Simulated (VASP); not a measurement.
# Settings for Nb₃Sn: density of states

Nb₃Sn, Pm-3n (no. 223), 8 atoms in the cell. LDA; PAW potentials Sn_d, Nb_sv (LDA set). VASP 6.6.1.

Wanted: density of states by 0.5 eV bins within 8 %; centre of the states within 12 eV below the valence top within 0.03 eV; states at the Fermi level within 8 %.

What the run is for: density of states.

Caution: the series after EDIFF ran at its loose choice, so their scatter is partly unfinished convergence.

Centre of the states within 12 eV below the valence top: counted from the Fermi level.

POSCAR:
```
Nb3Sn
1.0
    5.2821000000      0.0000000000      0.0000000000
    0.0000000000      5.2821000000      0.0000000000
    0.0000000000      0.0000000000      5.2821000000
Sn Nb
2 6
Direct
    0.5000000000      0.5000000000      0.5000000000
    0.0000000000      0.0000000000      0.0000000000
    0.0000000000      0.5000000000      0.2500000000
    0.0000000000      0.5000000000      0.7500000000
    0.5000000000      0.2500000000      0.0000000000
    0.7500000000      0.0000000000      0.5000000000
    0.5000000000      0.7500000000      0.0000000000
    0.2500000000      0.0000000000      0.5000000000
```

The series start from Plane-wave cutoff (eV): 340; k-point mesh: 7 × 7 × 7; Energy points (NEDOS): 2001; Occupations for the DOS: ISMEAR=-5; Electronic threshold (eV): 1e-6; Precision mode (PREC): Accurate. Each series keeps the choices made before it, and each single choice may use up half of a tolerance. Times cover all steps of a run.

## Plane-wave cutoff (eV)

| Plane-wave cutoff (eV) | Density of states by 0.5 eV bins, largest deviation against the largest value | Centre of the states within 12 eV below the valence top (eV) | States at the Fermi level (states/eV/atom) | Time (s) |
|---|---|---|---|---|
| 240 | 1.9 % | -2.601 | 2.35 | 44 |
| 300 | 1 % | -2.600 | 2.279 | 67 |
| 340 | 0.79 % | -2.602 | 2.272 | 68 |
| 380 | 0.42 % | -2.602 | 2.281 | 84 |
| 470 (reference) | 0 % | -2.603 | 2.278 | 133 |

Chosen: 240, the loosest value from which every tighter one stays within half of the tolerance.

## k-point mesh

| k-point mesh | Density of states by 0.5 eV bins, largest deviation against the largest value | Centre of the states within 12 eV below the valence top (eV) | States at the Fermi level (states/eV/atom) | Time (s) |
|---|---|---|---|---|
| 3 × 3 × 3 | 18 % | -2.539 | 3.205 | 30 |
| 4 × 4 × 4 | 10 % | -2.591 | 2.151 | 38 |
| 5 × 5 × 5 | 11 % | -2.593 | 2.619 | 37 |
| 6 × 6 × 6 | 4.8 % | -2.603 | 2.269 | 54 |
| 7 × 7 × 7 | 4.7 % | -2.601 | 2.35 | 44 |
| 8 × 8 × 8 | 1.6 % | -2.608 | 2.327 | 64 |
| 10 × 10 × 10 | 2.7 % | -2.599 | 2.384 | 86 |
| 12 × 12 × 12 (reference) | 0 % | -2.601 | 2.237 | 119 |

Chosen: 12 × 12 × 12; the next looser run is off by more than half of the tolerance, so convergence isn't shown beyond this value.

## Energy points (NEDOS)

| Energy points (NEDOS) | Density of states by 0.5 eV bins, largest deviation against the largest value | Centre of the states within 12 eV below the valence top (eV) | States at the Fermi level (states/eV/atom) | Time (s) |
|---|---|---|---|---|
| 301 | 8.1 % | -2.726 | 2.855 | 112 |
| 501 | 3.7 % | -2.664 | 2.456 | 105 |
| 1001 | 2.4 % | -2.614 | 2.312 | 119 |
| 2001 | 0.5 % | -2.601 | 2.237 | 119 |
| 4001 (reference) | 0 % | -2.601 | 2.224 | 127 |

Chosen: 1001.

## Occupations for the DOS

| Occupations for the DOS | Density of states by 0.5 eV bins, largest deviation against the largest value | Centre of the states within 12 eV below the valence top (eV) | States at the Fermi level (states/eV/atom) | Time (s) |
|---|---|---|---|---|
| ISMEAR=-5 | 0 % | -2.614 | 2.312 | 119 |
| ISMEAR=-4 | 0 % | -2.614 | 2.312 | 115 |
| ISMEAR=0 SIGMA=0.05 | 5.4 % | -2.629 | 2.087 | 117 |
| ISMEAR=0 SIGMA=0.1 | 6.3 % | -2.631 | 1.889 | 131 |
| ISMEAR=-15 SIGMA=0.025 | 0.16 % | -2.614 | 2.312 | 112 |
| ISMEAR=1 SIGMA=0.1 | 5.1 % | -2.627 | 2.102 | 111 |

Chosen: ISMEAR=-5; no other choice that stays within half of the tolerance saves 30 % of the time.

## Electronic threshold (eV)

| Electronic threshold (eV) | Density of states by 0.5 eV bins, largest deviation against the largest value | Centre of the states within 12 eV below the valence top (eV) | States at the Fermi level (states/eV/atom) | Time (s) |
|---|---|---|---|---|
| 0.001 | 1.3 % | -2.616 | 2.311 | 102 |
| 0.0001 | 1.4 % | -2.620 | 2.317 | 78 |
| 1e-5 | 0.41 % | -2.616 | 2.316 | 108 |
| 1e-6 (reference) | 0 % | -2.614 | 2.312 | 119 |

Chosen: 0.001.

The chosen value ran slower here than the next tighter one.

## Precision mode (PREC)

| Precision mode (PREC) | Density of states by 0.5 eV bins, largest deviation against the largest value | Centre of the states within 12 eV below the valence top (eV) | States at the Fermi level (states/eV/atom) | Time (s) |
|---|---|---|---|---|
| Normal | 0.5 % | -2.615 | 2.298 | 75 |
| Accurate (reference) | 0 % | -2.616 | 2.311 | 102 |

Chosen: Normal.

## All choices together

| Input | Density of states by 0.5 eV bins, largest deviation against the largest value | Centre of the states within 12 eV below the valence top (eV) | States at the Fermi level (states/eV/atom) | Time (s) |
|---|---|---|---|---|
| the program's defaults in the DOS step but for cutoff and precision (naive) | 62 % | -2.576 | 1.905 | 42 |
| chosen settings | 2.3 % | -2.615 | 2.298 | 75 |
| reference settings throughout | 0 % | -2.605 | 2.203 | 284 |

The chosen settings stay within the tolerance of the reference run, but the reference itself isn't shown to be converged in: k-point mesh.

## The input

INCAR.step1:
```
  GGA = CA
  ISMEAR = 1
  SIGMA = 0.1
  LWAVE = False
  LCHARG = True
  NBANDS = 81
  PREC = Normal
  LASPH = True
  LREAL = False
  ALGO = Normal
  EDIFF = 0.001
  NELM = 120
  GGA_COMPAT = False
  ENCUT = 240
  LMAXMIX = 4
  KPAR = 4
```

INCAR.step2, as INCAR.step1 but for:
```
- ISMEAR = 1
- SIGMA = 0.1
- LCHARG = True
+ ISMEAR = -5
+ LCHARG = False
+ NEDOS = 1001
+ LORBIT = 11
+ EMIN = -5.7195
+ EMAX = 19.2805
+ ICHARG = 11
```

KPOINTS.step1:
```
k-points
0
Gamma
  6 6 6
```

KPOINTS.step2:
```
Automatic mesh
0
Gamma
  12 12 12
  0 0 0
```

Commands (each step's output is kept before the next begins):
```
cat potpaw_LDA.64/Sn_d/POTCAR potpaw_LDA.64/Nb_sv/POTCAR > POTCAR
cp INCAR.step1 INCAR
cp KPOINTS.step1 KPOINTS
mpirun -np 4 vasp_std > vasp.out
cp INCAR.step2 INCAR
cp KPOINTS.step2 KPOINTS
mpirun -np 4 vasp_std > vasp.out
```

Limits: Spin-orbit coupling is off, though it shifts bands of the heavy elements by a tenth of an eV or more.

The chosen input took VASP 6.6.1 75 s on 4 cores (Intel Xeon Platinum 8259CL @ 2.50GHz (Skylake/Cascade Lake)), a shared host.

## An input that fails: tetrahedra on too few k points

VASP's message: IBZKPT: tetrahedron method fails for NKPT<4. NKPT = 1.

k mesh: 7 × 7 × 7 becomes 1 × 1 × 1.

Changes against the starting input:
```
(step 2)
- NELM = 120
- KPAR = 4
+ NELM = 65
```
